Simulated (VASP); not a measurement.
# GeSe: atomisation energy, by ENCUT and potentials

GeSe, molecule in box, 2 atoms in the cell.

| ENCUT (eV) | Potentials | Atomisation energy (eV) | Shortest bond (Å) | Time (s) |
|---|---|---|---|---|
| 320 | Ge, Se | 5.08 | 2.152 | 140 |
| 550 | Ge_d_GW, Se_GW | 5.06 | 2.152 | 427 |
| 625 | Ge_h, Se | 5.06 | 2.152 | 448 |

## Input of the first row

INCAR.step1:
```
AEXX = 0.2
AGGAC = 0.81
AGGAX = 0.72
ALDAC = 0.19
ALGO = All
EDIFF = 1E-6
ENCUT = 320
GGA = B3
HFRCUT = -1
ISEARCH = 1
ISMEAR = 0
ISPIN = 2
ISYM = 0
LASPH = T
LCHARG = F
LHFCALC = T
LMAXMIX = 4
LREAL = F
LWAVE = F
MAGMOM = 2
NBANDS = 8
NELM = 300
PREC = Accurate
PRECFOCK = Fast
SIGMA = 0.002
```

INCAR.step2, as INCAR.step1 but for:
```
- NBANDS = 8
+ NBANDS = 9
```

INCAR.step3, as INCAR.step2 but for:
```
- ISPIN = 2
- LMAXMIX = 4
- MAGMOM = 2
- NBANDS = 9
- NELM = 300
- SIGMA = 0.002
+ EDIFFG = -0.01
+ IBRION = 2
+ NELM = 120
+ NSW = 40
+ SIGMA = 0.01
```

KPOINTS:
```
Automatic mesh
0
Gamma
  1 1 1
  0 0 0
```

POSCAR.step1:
```
Ge
1.0
   12.0000000000      0.0000000000      0.0000000000
    0.0000000000     12.4000000000      0.0000000000
    0.0000000000      0.0000000000     12.8000000000
Ge
1
Direct
    0.5000000000      0.5000000000      0.5000000000
```

POSCAR.step2:
```
Se
1.0
   12.0000000000      0.0000000000      0.0000000000
    0.0000000000     12.4000000000      0.0000000000
    0.0000000000      0.0000000000     12.8000000000
Se
1
Direct
    0.5000000000      0.5000000000      0.5000000000
```

POSCAR.step3:
```
GeSe
1.0
   12.1600000000      0.0000000000      0.0000000000
    0.0000000000     12.1600000000      0.0000000000
    0.0000000000      0.0000000000     12.1600000000
Ge Se
1 1
Direct
    0.5000000001      0.4999999997      0.4112243345
    0.4999999999      0.5000000003      0.5887756655
```

Commands (each step's output is kept before the next begins):
```
cat potpaw_PBE.64/Ge/POTCAR > POTCAR
cp INCAR.step1 INCAR
cp POSCAR.step1 POSCAR
mpirun -np 4 vasp_gam > vasp.out
cat potpaw_PBE.64/Se/POTCAR > POTCAR
rm WAVECAR CHG
cp INCAR.step2 INCAR
cp POSCAR.step2 POSCAR
mpirun -np 4 vasp_gam > vasp.out
cat potpaw_PBE.64/Ge/POTCAR potpaw_PBE.64/Se/POTCAR > POTCAR
rm WAVECAR CHG
cp INCAR.step3 INCAR
cp POSCAR.step3 POSCAR
mpirun -np 4 vasp_gam > vasp.out
```

Changes of the last row against the first:
```
(step 1)
- ENCUT = 320
- NBANDS = 8
+ ENCUT = 625
+ NBANDS = 13
(step 2)
- ENCUT = 320
+ ENCUT = 625
(step 3)
- ENCUT = 320
+ ENCUT = 625
- cat potpaw_PBE.64/Ge/POTCAR > POTCAR
- cat potpaw_PBE.64/Ge/POTCAR potpaw_PBE.64/Se/POTCAR > POTCAR
+ cat potpaw_PBE.64/Ge_h/POTCAR > POTCAR
+ cat potpaw_PBE.64/Ge_h/POTCAR potpaw_PBE.64/Se/POTCAR > POTCAR
```

VASP 6.6.1 took 140 s on 4 cores (Intel Xeon 6975P-C (Granite Rapids)), a shared host.
